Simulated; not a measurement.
# Relaxation: LaTiO3

Launch command:

```bash
dft run input.yaml --threads 1 --pin off --max-ram 2560MiB --backend cpu --events-out ev --progress --plain --runs-dir out
```

The input file (plane waves):

```yaml
crystal:
  lattice:
    - [4.16846333, 0.0, 0.0]
    - [0.0, 4.16846333, 0.0]
    - [0.0, 0.0, 4.16846333]
  atoms:
    - { symbol: Ti, position: [0.0, 0.0, 0.0], spin: 0.4 }
    - { symbol: O, position: [0.5, 0.0, 0.0] }
    - { symbol: O, position: [0.0, 0.5, 0.0] }
    - { symbol: O, position: [0.0, 0.0, 0.5] }
    - { symbol: La, position: [0.5, 0.5, 0.5] }
kpoints:
  mp_grid: { grid: [4, 4, 4], shift: [0, 0, 0] }
magnetization:
  spin_polarized: true
scf:
  occupations: { method: fermi_dirac, width: 0.0121 }
  max_iter: 50
hamiltonian:
  pseudopotentials: { kind: paw }
  xc: r2scan
  hubbard: { sites: [{ species: Ti, l: d, u_eff: -5.0 }] }
basis:
  ecutwfc: 500
output:
  forces: true
  stress: true
  eigenvalues: true
relax:
  max_steps: 40
  cell: {}
```

Origin of the cell: a known structure type with other elements, at an estimated volume, so it need not be a known compound.

Output (shortened):

```
The last accepted step is kept in <dir> (removed where the run ends without a failure and the disk answers)
Ti: projections on atomic orbitals take those of the free atom [Ne] 3s2 3p6 3d2 4s2, of charge +0.00 (hamiltonian.pseudopotentials.projection_atoms); the dataset's partial waves leave at most […]
O: projections on atomic orbitals take those of the free atom [He] 2s2 2p4, of charge +0.00 (hamiltonian.pseudopotentials.projection_atoms); the dataset's partial waves leave at most 1.9e-8 o […]
La: projections on atomic orbitals take those of the free atom [Kr 4d10] 4f0 5s2 5p6 5d1 6s2, of charge +0.00 (hamiltonian.pseudopotentials.projection_atoms); the dataset's partial waves leav […]
Pseudopotentials: kind: paw
Pseudopotential: Ti, paw, valence charge 12, recommended cutoff 500 eV (meta_gga), Ti.paw
Pseudopotential: O, paw, valence charge 6, recommended cutoff 500 eV (meta_gga), O.paw
Pseudopotential: La, paw, valence charge 11, recommended cutoff 500 eV (meta_gga), La.paw
Functional definition: r2SCAN
  exchange = r2scan_x(k0 = k0, k1 = k1, a1 = a1)
  correlation = r2scan_c
[… 17 lines left out …]
Initial density: superposition of atomic densities (chi_scale 0.1, normalization cell, long waves kept (reshape's long-wave potential 0.00 eV rms))
Starting moments: Σ|m| = 0.4 μB on 1 of 5 sites
Functional: x = r2scan, c = r2scan; τ floored in thin density (d = 2e-4 eV/Å³)
SCF iter   1: F=—  HF=-10488.052991 eV  Δρ=4.12e-2  dr2=3.48e0  dr2_τ=2.37e-2  dr2_m=6.01e-2  M=0.057 μB ∫|m|=0.058 μB
SCF iter   2: F=—  HF=-10487.776652 eV  Δρ=1.66e-2  dr2=4.77e-1  dr2_τ=1.79e-2  dr2_m=4.17e-2  M=-0.002 μB ∫|m|=0.008 μB  defer=4  κ⁻¹=1.0e0(r=1)
SCF iter   3: F=—  HF=-10487.866657 eV  Δρ=1.19e-2  dr2=2.77e-1  dr2_τ=3.28e-3  dr2_m=1.99e-2  M=0.000 μB ∫|m|=0.007 μB  defer=12  κ⁻¹=1.2e-2(r=2)
SCF iter   4: F=—  HF=-10487.958926 eV  Δρ=4.67e-3  dr2=1.83e-2  dr2_τ=4.57e-4  dr2_m=9.73e-3  M=-0.001 μB ∫|m|=0.005 μB  defer=12  κ⁻¹=1.1e-3(r=3)
[… 12 lines left out …]
SCF iter  17: F=-10487.963278 eV  HF=-10487.963278 eV  Δρ=3.62e-6  dr2=3.58e-9  dr2_τ=4.06e-10  dr2_m=7.37e-9  M=0.000 μB ∫|m|=0.000 μB  κ⁻¹=1.5e-6(r=8)
SCF iter  18: F=-10487.963278 eV  HF=-10487.963278 eV  Δρ=6.65e-7  dr2=6.48e-10  dr2_τ=1.20e-11  dr2_m=1.27e-10  M=0.000 μB ∫|m|=0.000 μB  κ⁻¹=8.8e-7(r=8)
SCF iter  19: F=-10487.963278 eV  HF=-10487.963278 eV  Δρ=4.39e-7  dr2=1.17e-10  dr2_τ=4.95e-12  dr2_m=6.92e-11  M=-0.000 μB ∫|m|=0.000 μB  κ⁻¹=1.2e-6(r=8)
SCF iter  20: F=-10487.963278 eV  HF=-10487.963278 eV  Δρ=1.86e-7  dr2=2.35e-11  dr2_τ=7.91e-13  dr2_m=1.13e-11  M=-0.000 μB ∫|m|=0.000 μB
relax step   1: F+E_penalty+E_count = -10487.963278 eV  Δ(F+E_penalty+E_count) = +0.000e0 eV  max|allowed force component| = 0.0 eV/Å  Δτ_max = 0.0000 Å  P = -24.735 GPa  Ω = 72.432 Å³  (20 S […]
relax step   2: F+E_penalty+E_count = -10489.028883 eV  Δ(F+E_penalty+E_count) = -1.066e0 eV  max|allowed force component| = 0.0 eV/Å  Δτ_max = 0.0000 Å  P = -6.155 GPa  Ω = 62.346 Å³  energy […]
relax step   3: F+E_penalty+E_count = -10489.063266 eV  Δ(F+E_penalty+E_count) = -3.438e-2 eV  max|allowed force component| = 0.0 eV/Å  Δτ_max = 0.0000 Å  P = +2.657 GPa  Ω = 59.602 Å³  energ […]
relax step   4: F+E_penalty+E_count = -10489.069069 eV  Δ(F+E_penalty+E_count) = -5.802e-3 eV  max|allowed force component| = 0.0 eV/Å  Δτ_max = 0.0000 Å  P = -0.144 GPa  Ω = 60.404 Å³  energ […]
relax step   5: F+E_penalty+E_count = -10489.069108 eV  Δ(F+E_penalty+E_count) = -3.981e-5 eV  max|allowed force component| = 0.0 eV/Å  Δτ_max = 0.0000 Å  P = -0.003 GPa  Ω = 60.362 Å³  energ […]
relax step   6: F+E_penalty+E_count = -10489.062298 eV  Δ(F+E_penalty+E_count) = +6.810e-3 eV  max|allowed force component| = 0.0 eV/Å  Δτ_max = 0.0000 Å  P = +0.034 GPa  Ω = 60.362 Å³  stress off target by 3.37e-2 GPa […]
the starting moments were not kept: the SCF closed with an absolute magnetisation of 4.0e-7 μB, where they sum to 0.4 μB in size (1 site). That is at most 0.1 of that sum. Measured as dr2_m m […]
SCF 6 converged in 8 iterations: F = -10489.062298 eV  dr2 = 1.04e-11
basis re-selected at this cell: Δ(F+E_penalty+E_count) = +6.810e-3 eV, ΔP = +0.037 GPa vs the last step (what re-selecting the basis moved, of the pressure what is left beyond the Pulay corre […]
SCF converged after 8 iterations
Stability not checked: this state was not tested for a lower state beside it, because the mixer in use, unlike msr1, does not test its closes by its own steps (another_mixer; see scf.mixing.algorithm and scf.lower_state_search)
Magnetization: 0.0000 μB (20.5000 up, 20.5000 down)
Absolute magnetization: 0.0000 μB (∫|ρ↑−ρ↓|, with the PAW one-centre terms)
Spin contamination: 0.0000 ħ² per cell (⟨S²⟩ above its minimum at these occupations)
[… 30 lines left out …]
  atom   4  O     -0.000000    -0.000000    -0.000000
  atom   5  La    -0.000000    -0.000000     0.000000
  max |Σ_I F_I| component: 0.0 eV/Å
--- Stress (GPa, compression-positive) ---
        0.033702       0.000000      -0.000000
        0.000000       0.033702      -0.000000
       -0.000000      -0.000000       0.033702
  P = ⅓ Tr σ = 0.0337 GPa (0.337 kbar)
Occupation matrices written to <dir>
--- Relaxed structure (5 steps of the walk, 5 accepted, 1 SCFs on fresh bases) ---
  F+E_penalty+E_count = -10489.062298 eV   max|allowed force component| = 0.0 eV/Å   (the final SCF, on the basis selected at the relaxed cell)
```

Q: Why shouldn't this run be trusted?

A: It holds a negative U: `hamiltonian.hubbard` typed as { sites: [{ species: Ti, l: d, u_eff: -5.0 }] }. Self-consistency was reached. Its numbers aren't properties of the system.

The run took 60 s of wall time on 1 CPU thread(s) of a shared host, from the program's own first density.
